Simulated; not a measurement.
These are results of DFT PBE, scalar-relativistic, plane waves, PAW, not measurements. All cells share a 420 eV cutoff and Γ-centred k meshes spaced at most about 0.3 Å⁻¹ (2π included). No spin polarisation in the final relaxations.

All energies are static (0 K, no zero-point motion).

Compare these two cells of Cd2SeS, each relaxed at this level.

A. Space group R3m (No. 160), trigonal, a = 4.284 Å, c = 21.015 Å. Around Cd on its first site lie 3 S at 2.60 Å and 1 Se at 2.68 Å; Cd on its second site has 1 S at 2.57 Å and 3 Se at 2.66 Å; around Se lie 4 Cd at 2.66–2.68 Å; S is surrounded by 4 Cd at 2.57–2.60 Å.

B. Space group P-4m2 (No. 115), tetragonal, a = 4.289 Å, c = 6.048 Å. Cd is surrounded by 2 S at 2.58 Å and 2 Se at 2.67 Å; Se is surrounded by 4 Cd at 2.67 Å; around S lie 4 Cd at 2.58 Å.

Question: Which arrangement of the elements on these sites is preferred, and by what margin?

Answer: They are level within the accuracy (2 meV/atom apart, with B the lower in these runs). The two share one framework of sites and differ in which element sits where. A has Se and S ordered on zinc blende sites, space group R3m (No. 160), 27.8 Å³/atom and a gap of 0.62 eV on its mesh; B has Se and S ordered on zinc blende sites, space group P-4m2 (No. 115), 27.8 Å³/atom and a gap of 0.71 eV. Counting S or Se atoms around Cd (for each partner element, those within 1.25 times its shortest distance or 1.15 times the sum of covalent radii, where it is the nearest in units of that sum or under 1.3), A and B both have Cd 4. Both come from invented guesses.

Kohn–Sham gaps at this level usually fall short of measured ones. With atoms moved at random, R3m came back. Other cells relaxed within their symmetry can be saddle points.

Cost: of two of the runs behind this (PBE cell relaxation; inputs of 4 atoms), the shorter took 20 s of wall time and the longer 26 s, on one thread of Intel Xeon 6975P-C (Granite Rapids). Launch command: `dft run input.yaml --threads 1 --pin off --max-ram 2560MiB --backend cpu --events-out ev --progress --plain --runs-dir out`. The hosts were shared, so the times are rough. The program was a development build.
